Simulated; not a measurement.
Computed with DFT PBE, scalar-relativistic, plane waves, PAW. Cutoff 420 eV, Γ-centred meshes of about 0.25 Å⁻¹ or finer for metals and 0.3 Å⁻¹ for insulators (2π included), Gaussian smearing. No spin polarisation.

All energies are static (0 K, no zero-point motion).

Two relaxed structures of Zr₂BW₅:

1. Space group I4/mmm (No. 139), tetragonal, a = 3.163 Å, c = 26.626 Å. Zr has 1 B at 2.44 Å, 4 W at 2.92 Å, 4 Zr at 3.16 Å and 5 W at 3.31–3.38 Å; B has 4 W at 2.24 Å and 2 Zr at 2.44 Å; W on a site of symmetry 4mm is surrounded by 4 W at 2.70 Å, 4 Zr at 2.92 Å and 5 W at 3.16–3.19 Å; W on a second site of symmetry 4mm has 8 W at 2.70–2.79 Å, 5 W at 3.16–3.19 Å and 1 Zr at 3.38 Å; around W on a site of symmetry 4/mmm lie 4 B at 2.24 Å, 4 W at 3.16 Å and 8 Zr at 3.31 Å.

2. Space group P-3m1 (No. 164), trigonal, a = 3.148 Å, c = 15.728 Å. Zr has 3 B at 2.35 Å, 3 W at 2.99 Å, 6 Zr at 3.15 Å and 3 Zr at 3.49 Å; B is surrounded by 6 Zr at 2.35 Å; W on a site of symmetry 3m has 6 W at 2.66–2.75 Å and 6 W at 3.15 Å; W on a site of symmetry -3m is surrounded by 6 W at 2.75 Å and 6 W at 3.15 Å; W on a second site of symmetry 3m is surrounded by 3 W at 2.66 Å, 3 Zr at 2.99 Å and 6 W at 3.15 Å.

Question: Which would you expect to be lower, and how large is the difference?

Answer: Cell 1 is lower, by 0.42 eV/atom. Cell 1 has space group I4/mmm (No. 139), 16.6 Å³/atom and no gap on its mesh; cell 2 has space group P-3m1 (No. 164), 16.9 Å³/atom and no gap. Both come from trial cells of a structure search.

Spin–orbit coupling, which can matter for W, is left out. Trial moments fell under 0.15 μB along the way in I4/mmm and P-3m1; another start might hold them. With atoms moved at random, cell 1 came back. Cell 2 had no clear such test and can be a saddle point.

Wall time of the runs with 8 atoms in the input, where recorded: PBE single point (2 runs), 6.1 to 41 s each; PBE cell relaxation (2 runs), 54 s to 4.4 min each. They ran on one thread of AMD EPYC 9R45 (Zen 5). Launch command: `dft run input.yaml --threads 1 --pin off --max-ram 2560MiB --backend cpu --events-out ev --progress --plain --runs-dir out`. Each time covers all that its run computed. The hosts were shared with other jobs. The program was a development build.
